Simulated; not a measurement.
**A sheet of SiSO under strain**

A free-standing layer, 3 atoms in a cell of 2.936 × 2.936 Å at 120° (1H type), 2.52 Å between its outer nuclei, built from a prototype, its stability not tested in these runs. The program: PBE+D3(BJ), PAW, 420 eV, 18×18×1 mesh. It is strained by x per cent equally along both axes, atoms relaxed; y is the tensile stress along x per length. The small cell can't ripple, as a free sheet would under compression.

```tsv
x (%)	y (N/m)	vacuum level over E_F (eV)
-4.0	-6.00	4.98
-2.0	-4.26	5.07
0.0	0.00	5.46
2.0	?	?
4.0	6.97	6.23
7.0	10.53	6.74
```

Q: Fit y = c1 x + c2 x² to the other rows, give the stiffness, and predict the missing row.

A: Least squares on the rows shown. y = 1.612 x − 0.008766 x². The stiffness C11 + C12 is 100 c1 = 161 N/m, and the parabola would peak at x = 92 %, far outside the rows, so that is no strength. With a term in x³ added, the coefficient of x becomes 1.883, 17 % more, which shows how far this figure hangs on the form. At x = 2.0 the fit asked for gives 3.19 N/m. The run gave 3.85 N/m, so the fit is 0.66 N/m too low, within the rms miss on the fitted rows (0.69 N/m): the form describes this series only roughly.

In the withheld run the vacuum level lies 5.86 eV over E_F. Spin polarisation was left out, and a magnetic state may lie lower.

Wall time of the runs with 3 atoms in the input, where recorded: PBE+D3(BJ) relaxation (5 runs), 1.7 to 2.4 min each; PBE+D3(BJ) cell relaxation, 2.9 min. They ran on one thread (processor not recorded). Each time covers all that its run computed. The program was a development build.
